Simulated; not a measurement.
Level of theory: DFT PBE, scalar-relativistic, plane waves, PAW. All cells share a 420 eV cutoff and Γ-centred k meshes spaced about 0.3 Å⁻¹ or finer (0.25 for metals, 2π included). No spin polarisation.

Relaxed structures of TeO₅, with energies over the first row. Coordination counts O atoms around Te (those within 1.25 times the shortest such distance or 1.15 times the sum of covalent radii, 1.27 where that leaves under three).

```json
{"#": "1", "form": "P-31m", "sites": "Te 2c; O 4h, 6k", "V (Å³/atom)": "19.9", "coordination": "Te 6", "ΔE (meV/atom)": "0"}
{"#": "2", "form": "P4/mmm", "sites": "Te 1a; O 2h, 2f, 1b", "V (Å³/atom)": "11.4", "coordination": "Te 6", "ΔE (meV/atom)": "299"}
```

A further structure, relaxed alike:

```
Te O
1.0
     2.86555    1.65442    2.39769
    -2.86555    1.65442    2.39769
     0.00000   -3.30885    2.39769
Te O
1 5
Direct
  0.00000 0.00000 0.00000
  0.41771 0.41771 0.41771
  0.58229 0.58229 0.58229
  0.50000 0.00000 0.00000
  0.00000 0.50000 0.00000
  0.00000 0.00000 0.50000
```

Problem. Where does it fall in the ranking, and at what energy?

Solution. It is the highest, 334 meV/atom above row 1, with space group R-3m (No. 166) and 11.4 Å³/atom. Counting O atoms around Te, this cell and row 1 both have Te 6. This cell holds O–O pairs (shortest 1.18 Å, as in O₂); row 1 holds Te–Te nets (shortest 3.00 Å) and O–O pairs (shortest 1.22 Å, as in O₂). Te has 6 O at 2.04 Å; O on a site of symmetry 3m is surrounded by 1 O at 1.18 Å; O on a site of symmetry 2/m has 2 Te at 2.04 Å.

Weakly bound directions are ill-defined at this level, which has no dispersion term (P-31m), and this can change margins and order among such cells. These runs have no spin–orbit coupling, which can matter for Te. Row 1 has imaginary phonons (to 184i cm⁻¹), so it is a saddle point at this level. Other cells relaxed within their symmetry can be saddle points.

Wall time of the runs, where recorded: PBE cell relaxation (3 runs, 6 to 12 atoms), 46 to 85 s each on one thread; PBE phonon run, 14 min on 3 threads. They ran on AMD EPYC 7R43 (Zen 3). Launch command of the longest: `dft run input.yaml --threads 3 --pin off --max-ram 7680MiB --backend cpu --events-out ev --progress --plain --runs-dir out`. This isn't a like-for-like benchmark. The hosts were shared, and the program was a development build.
